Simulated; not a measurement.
TlI built on the zincblende prototype was relaxed with 5 functionals, cell and atoms free, the symmetry of the start kept (meshes: PBE 6×6×6, r2SCAN 6×6×6, PBEsol 6×6×6, LDA 6×6×6, HSE06 4×4×4). No spin polarisation. The prototype was imposed, so other structures may be more stable.

The PBE result:
```xyz
2
Lattice="0.0000 3.9683 3.9683 3.9683 0.0000 3.9683 3.9683 3.9683 0.0000" Properties=species:S:1:pos:R:3 pbc="T T T"
Tl    0.0000    0.0000    0.0000
I     1.9842    1.9842    1.9842
```

Space group F-43m (No. 216), cubic; a = 7.937 Å in the conventional setting, 62.49 Å³ an atom. Around Tl lie 4 I at 3.44 Å; around I lie 4 Tl at 3.44 Å.

(1) How does the cell change with LDA?

(2) How does the cell change with r2SCAN?

(3) Held at the r2SCAN cell, what mean stress do LDA and PBE find, and does its sign point to their own minimum?

Results:

(1) a = 7.568 Å; the volume differs by -13.3 % from PBE's. Tl has 4 I at 3.28 Å; I has 4 Tl at 3.28 Å.

(2) a = 7.887 Å; the volume differs by -1.9 % from PBE's. Tl is surrounded by 4 I at 3.42 Å; I is surrounded by 4 Tl at 3.42 Å.

(3) Yes. LDA -1.25 GPa, and its relaxed volume is -11.6 % from r2SCAN's; PBE +0.23 GPa, and its relaxed volume is +1.9 % from r2SCAN's. Compression counts positive, so a positive stress asks for a larger cell.

Wall-clock times with 2 atoms in the input: LDA single point, 4.1 s; PBE band structure, 9 s; PBEsol relaxation, 13 s; LDA relaxation, 17 s; PBE relaxation, 23 s; r2SCAN relaxation, 27 s; HSE06 relaxation, 2.6 min. They ran on 2 threads of Arm Neoverse N1. Each time covers all that its run computed. The hosts were shared, so the times are rough. The program was a development build.
